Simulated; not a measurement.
A 5-atom cell of As2Te3 built on the tetradymite structure (relaxed group R-3m): a band-structure calculation in a plane-wave code (PBE). The cell was relaxed beforehand with r2SCAN+rVV10.

input.yaml:
```yaml
crystal:
  lattice:
    - [2.0217543383, 1.1672604132, 9.9760720131]
    - [-2.0217543383, 1.1672604132, 9.9760720131]
    - [0.0, -2.3345208213, 9.9760720136]
  atoms:
    - { symbol: As, position: [0.6051978755, 0.6051978755, 0.6051978755] }
    - { symbol: As, position: [0.3948021245, 0.3948021245, 0.3948021245] }
    - { symbol: Te, position: [0.7815034424, 0.7815034424, 0.7815034424] }
    - { symbol: Te, position: [0.2184965576, 0.2184965576, 0.2184965576] }
    - { symbol: Te, position: [0.0, 0.0, 0.0] }
kpoints:
  mp_grid: { grid: [8, 8, 8] }
  band_path:
    path:
      - [[0.0, 0.0, 0.0], [0.5, 0.5, 0.5], [0.8242063952842, 0.1757936047158, 0.5]]
      - [[0.5, -0.1757936047158, 0.1757936047158], [0.5, 1.706819954855e-17, -5.392478270774e-17], [0.0, 0.0, 0.0], [0.3378968023579, -0.3378968023579, -1.548375158117e-33]]
      - [[0.6621031976421, 5.695018262786e-17, 0.3378968023579], [0.5, 5.68542623463e-17, 0.5], [0.0, 0.0, 0.0]]
    npoints: 10
hamiltonian:
  xc: pbe
scf:
  occupations: { method: fermi_dirac, width: 0.02 }
  n_extra_bands: 5
output:
  forces: true
  stress: true
  eigenvalues: true
```

Command: `dft run input.yaml --threads 2 --pin off --max-ram 18432MiB --backend cpu --events-out ev --progress --plain --runs-dir out`.

Question: It took 12 s on 2 threads of AMD EPYC 7R13 Processor (Zen 3), on a shared host, load about 1.4 per core. What peak of host memory did it reach?

Answer: About 0.73 GiB.

The log, with set-up remarks and timings taken out:
```
Functional definition: PBE
Crystal: 5 atoms, lattice volume = 141.256 Å³
Basis set: ecut = 420 eV, 2751 PW (Γ), FFT grids on a1−a3, a2−a3, a3
Bands: 44, of which v1, the nominal top of the filled ones, is band 39 counted from 1 (38 counted from 0)
Symmetry: 12 space group operations
Space group: R-3m (ITA 166)
k-points: 65 of 512
SCF 1 converged in 8 iterations: F = -30652.139698 eV  dr2 = 5.53e-9
SCF converged after 8 iterations
Free energy (F): -30652.139698 eV
Fermi energy:    9.693008 eV
--- Forces (eV/Å), atoms counted from 1 ---
  atom   1  As      0.00000      0.00000    -0.00942
  atom   2  As      0.00000      0.00000      0.00942
  atom   3  Te      0.00000      0.00000      0.12603
  atom   4  Te      0.00000      0.00000    -0.12603
  atom   5  Te      0.00000      0.00000      0.00000
--- Stress (GPa, compression-positive) ---
        1.875325       0.000000       0.000000
        0.000000       1.875325       0.000000
        0.000000       0.000000       1.432719
  P = ⅓ Tr σ = 1.7278 GPa (17.278 kbar)
--- Band table (eV; the first three rows and the last of 65) ---
  k-point 0: bands = […, 7.5022, 7.6867, 7.6867, 8.8425, 8.8425, 9.3839, 9.9725, 10.1240, 10.1240, 11.6806, …]
  k-point 1: bands = […, 7.3082, 7.5432, 8.1862, 8.5042, 8.8244, 9.0397, 10.5639, 10.6313, 10.9046, 11.6088, …]
  k-point 2: bands = […, 6.3724, 6.9752, 7.4809, 8.4777, 8.8259, 9.0651, 10.4389, 10.8871, 10.9858, 12.1942, …]
  k-point 64: bands = […, 7.7426, 7.7426, 8.1724, 8.7178, 8.7178, 9.0173, 10.3281, 10.4199, 10.4199, 11.4001, …]
```

The rows of the band table are 0: (0, 0, 0) = Γ, 1: (0, 0, 1/8), 2: (0, 0, 1/4), 64: (-1/2, -1/2, -1/2) = T.

Levels along the path, in eV from the valence top (v1 is the last filled band, c1 the first empty one):
```csv
point,distance (1/Å),v3,v2,v1,c1,c2,c3
Γ,0.00,-0.66,-0.66,-0.12,0.47,0.62,0.62
·,0.06,-0.67,-0.67,-0.16,0.51,0.65,0.65
·,0.13,-0.70,-0.70,-0.25,0.61,0.72,0.72
·,0.19,-0.74,-0.74,-0.36,0.71,0.81,0.81
·,0.25,-0.77,-0.77,-0.45,0.80,0.89,0.89
T,0.31,-0.78,-0.78,-0.48,0.83,0.92,0.92
·,0.52,-1.02,-0.36,-0.02,0.64,0.86,1.27
·,0.72,-1.66,-0.68,-0.66,1.21,1.96,2.03
·,0.92,-1.40,-1.09,-0.87,1.40,1.65,2.06
·,1.12,-1.30,-0.85,-0.80,0.89,1.28,2.10
H₂,1.32,-1.84,-0.94,-0.72,1.18,1.40,2.39
H₀,1.32,-1.84,-0.94,-0.72,1.18,1.40,2.39
·,1.38,-1.97,-1.03,-0.86,1.37,1.65,2.43
·,1.49,-2.12,-1.25,-1.18,1.90,1.99,2.45
·,1.60,-2.11,-1.65,-1.13,1.75,2.22,2.44
·,1.70,-2.17,-1.60,-0.87,1.32,1.49,2.56
·,1.81,-2.27,-1.00,-0.69,0.69,1.17,2.55
L,1.87,-2.29,-0.85,-0.68,0.52,1.16,2.55
·,1.96,-2.16,-0.84,-0.69,0.56,1.17,2.39
·,2.14,-1.45,-0.76,-0.75,0.83,1.27,1.78
·,2.32,-1.02,-0.67,-0.43,0.94,1.39,1.49
·,2.50,-1.05,-0.67,-0.40,1.21,1.25,1.27
·,2.68,-0.97,-0.68,-0.20,0.65,0.74,0.91
Γ,2.77,-0.66,-0.66,-0.12,0.47,0.62,0.62
·,2.88,-1.02,-0.68,-0.21,0.60,0.81,1.02
·,3.09,-0.62,-0.30,-0.29,0.46,1.27,1.44
·,3.30,-0.73,-0.73,-0.22,0.73,1.13,1.65
·,3.51,-1.54,-1.51,-0.26,1.12,1.66,2.36
·,3.72,-2.04,-1.50,-0.49,1.13,2.27,2.37
S₀,3.82,-1.79,-1.12,-0.64,1.05,1.89,2.04
S₂,3.82,-1.79,-1.12,-0.64,1.05,1.89,2.04
·,3.92,-1.34,-0.74,-0.73,0.97,1.40,1.55
·,4.02,-1.11,-0.57,-0.57,0.77,0.91,1.41
·,4.12,-1.14,-0.73,-0.72,0.79,0.79,1.56
·,4.23,-1.40,-1.19,-1.01,0.65,1.40,1.55
F,4.33,-1.84,-1.21,-1.18,0.57,1.46,1.83
·,4.51,-1.90,-1.55,-1.11,1.17,1.74,1.81
·,4.69,-1.92,-1.15,-0.93,1.46,1.71,2.41
·,4.88,-1.25,-0.73,-0.35,1.29,1.39,1.40
·,5.06,-0.75,-0.65,-0.35,0.78,0.90,1.35
Γ,5.25,-0.66,-0.66,-0.12,0.47,0.62,0.62
```

The PBE gap is indirect, 0.37 eV (k = (3/8, -1/2, -1/2) to Γ–S₀ (0.37 of the way from Γ)), below the direct gap of 0.45 eV at k = (1/4, 3/8, 3/8). The gap is the least over the mesh and the extra points. The mean pressure at these positions is +1.73 GPa, compression counted positive. The largest force is 0.13 eV/Å.

Note: simulated data, non-magnetic, for a generated structure that need not be the stable one.

No spin-orbit coupling is included; it can move band edges with weight on the heavy atoms by tenths of an eV.
